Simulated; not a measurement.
input.yaml

```yaml
crystal:
  lattice:
    - [1.2974841001, -3.9584347361, 0.0230032732]
    - [1.2974841001, 3.9584347361, 0.0230032732]
    - [-0.0548013145, 0.0, 3.0677087577]
  atoms:
    - { symbol: Ga, position: [0.867715882, 0.132284118, 0.25] }
    - { symbol: Ga, position: [0.132284118, 0.867715882, 0.75] }
hamiltonian:
  xc: pbesol
  pseudopotentials:
    kind: paw
    paw:
      Ga: "pseudopotentials/Ga.paw"
basis:
  ecutwfc: 420
  fft_grid_basis: typed
kpoints:
  mp_grid: { grid: [14, 14, 11], shift: [0, 0, 0] }
magnetization:
  spin_polarized: false
scf:
  occupations: { method: fermi_dirac, width: 0.1 }
  lower_state_search: "off"
output:
  stress: true
  write_density: true
  write_potential: true
  elf: true
  volumetric_format: npy
```

Terminal output

```
Warning: the record states the generating functional pbe (its physics header spells it `PBE`), which answers neither for hamiltonian.xc's functional nor for the pbesol family's — results may be inconsistent (PPs are generated against a specific XC)
Engine: dft, aarch64-unknown-linux-gnu
Pseudopotentials: kind: paw
Pseudopotential: Ga, paw, valence charge 13, recommended cutoff 420 eV (normal) 
Functional definition: PBEsol
  exchange = pbesol_x
  correlation = pbesol_c
Crystal: 2 atoms, lattice volume = 31.522 Å³
Basis set: ecut = 420 eV, 615 PW (Γ)
Bands: 17, of which v1, the nominal top of the filled ones, is band 13 counted from 1 (12 counted from 0)
Symmetry: 4 space group operations
Space group: C2/c (ITA 15), of the structure as read, at distance tolerance 3.2e-5 Å
k-points: 582 of 2156
Non-local potential: Ga, projectors of the file, l = 0: 2, l = 1: 2, l = 2: 3, l = 3: 1
PAW form: soft (Blöchl's): semilocal exchange-correlation on the pseudo side does not see the compensation charge
PAW frozen core: Ga, regenerated for the run's functional, and the local potential with it (the file was generated under x = pbe(κ = 0.804, μ = 0.2195149727645171), c = pbe(β = 0.06672455060314922))
PAW one-centre angular grid: Ga, 590 points (default); XC on 64 Gauss nodes
Initial density: superposition of atomic densities (neutral atoms: chi_scale 0, normalization atom), corrected by the library's trained network
Initial wavefunctions: pseudopotential atomic-orbital guess
Functional: x = pbesol(κ = 0.804, μ = 0.12345679012345678), c = pbesol(β = 0.046)
SCF iter   1: F=—  HF=-7486.255040 eV  |F-HF|=—  |Δ(HF+E_count)|=         —  Δρ=2.94e-3  dr2=1.51e-3  ethr=1.77e-3  ⟨swp⟩=5.0  Hψ=44868  notcnv=0
SCF iter   2: F=—  HF=-7486.253649 eV  |F-HF|=—  |Δ(HF+E_count)|=   1.39e-3  Δρ=1.32e-3  dr2=4.39e-4  ethr=5.81e-6  ⟨swp⟩=2.0  Hψ=20973  notcnv=0
SCF iter   3: F=—  HF=-7486.253613 eV  |F-HF|=—  |Δ(HF+E_count)|=   3.61e-5  Δρ=6.87e-4  dr2=1.52e-4  ethr=1.69e-6  ⟨swp⟩=1.0  Hψ=9881  notcnv=0
SCF iter   4: F=—  HF=-7486.253575 eV  |F-HF|=—  |Δ(HF+E_count)|=   3.86e-5  Δρ=1.42e-4  dr2=6.54e-6  ethr=5.87e-7  ⟨swp⟩=2.0  Hψ=11203  notcnv=0
SCF iter   5: F=—  HF=-7486.253575 eV  |F-HF|=—  |Δ(HF+E_count)|=   1.08e-7  Δρ=4.76e-5  dr2=3.89e-7  ethr=2.52e-8  ⟨swp⟩=2.8  Hψ=17558  notcnv=0
SCF iter   6: F=-7486.253575 eV  HF=-7486.253575 eV  |F-HF|=3.40e-8  |Δ(HF+E_count)|=   2.34e-7  Δρ=1.11e-5  dr2=2.17e-8  ethr=3.85e-10  ⟨swp⟩=8.8  Hψ=72103  notcnv=0
SCF 1 converged in 6 iterations: F = -7486.253575 eV  dr2 = 2.17e-8
  Residual-converged pass: ⟨swp⟩=1.0  Hψ=12227  notcnv=0  max |occ|·‖R‖ = 7.1e-9 eV (tolerance 1.0e-8 eV)  dr2=2.17e-8  dr2_onsite=2.95e-8  max |Δocc| = 4.6e-10
SCF converged after 6 iterations
Free energy (F): -7486.253575 eV
Harris-Foulkes:  -7486.253575 eV  (|F-HF|=3.40e-8)
Internal energy: -7486.229316 eV  (E = F + TS)
E sigma→0 (E₀):  -7486.241445 eV
Entropy (-TS):   -0.024259 eV (-12.130 meV/atom)
Fermi energy:    12.262270 eV
--- Per-component energies (eV) ---
  E_band       = -15.269911
  E_kinetic    = 234.489900
  E_local      = -3352.693467  (includes V_loc(G=0)·N_el)
  E_nonlocal   = 847.352380
  E_hartree    = 1593.747503
  E_xc         = -140.199572
  E_vxc        = -120.053643  (∫ρ·V_xc dr)
  E_paw        = -3892.790240  (= ΣΔE_a)
  E_vpaw       = -811.852741  (= ΣTr[D̂ρ^β])
  E_aug_tail   = -0.000221  (compensation charges beyond the density's cutoff)
  E_ewald      = -2777.861554
  E_core_change = 1.725956  (= ΣΔE_core)
  E_smearing   = -0.024259  (= −TS)
  E_closure    = 0.000000  (closes the sum)
  Σ components = -7486.253575   (vs F -7486.253575, Δ=0.00e0)
--- Stress (GPa, compression-positive) ---
       12.297632       0.000000       0.028768
        0.000000       9.546862       0.000000
        0.028768       0.000000      10.574650
  P = ⅓ Tr σ = 10.8064 GPa (108.064 kbar)
--- Band table (eV; the first three rows and the last of 582) ---
  k-point 0: bands = ["-3.2787", "-3.2095", "-3.2093", "-3.2025", "-2.7627", "-2.7395", "-2.7389", "-2.7026", "-2.6867", "-2.5281", "-0.4414", "8.9807", "10.1837", "14.6445", "18.6350", "23.1874", "23.7463"]
  k-point 1: bands = ["-3.2752", "-3.2201", "-3.2087", "-3.1663", "-2.7794", "-2.7666", "-2.7394", "-2.6781", "-2.6729", "-2.5507", "-0.3044", "9.1452", "10.1837", "13.3634", "20.2555", "22.5364", "22.8311"]
  k-point 2: bands = ["-3.2831", "-3.2086", "-3.1811", "-3.1142", "-2.8114", "-2.8060", "-2.7433", "-2.6484", "-2.6471", "-2.6111", "0.1089", "9.6318", "9.7552", "11.8685", "20.4768", "20.4797", "23.1969"]
  k-point 581: bands = ["-3.2221", "-3.1822", "-3.1448", "-3.1398", "-2.7876", "-2.7848", "-2.7154", "-2.7146", "-2.7071", "-2.6843", "5.1979", "5.8511", "6.9883", "7.6364", "23.9775", "24.2009", "24.4719"]
```

The PBEsol equation of state behind this (2 atoms in its input) took 12 s on 2 threads of Arm Neoverse V1. The host was shared, so the time is rough. The program was a development build.
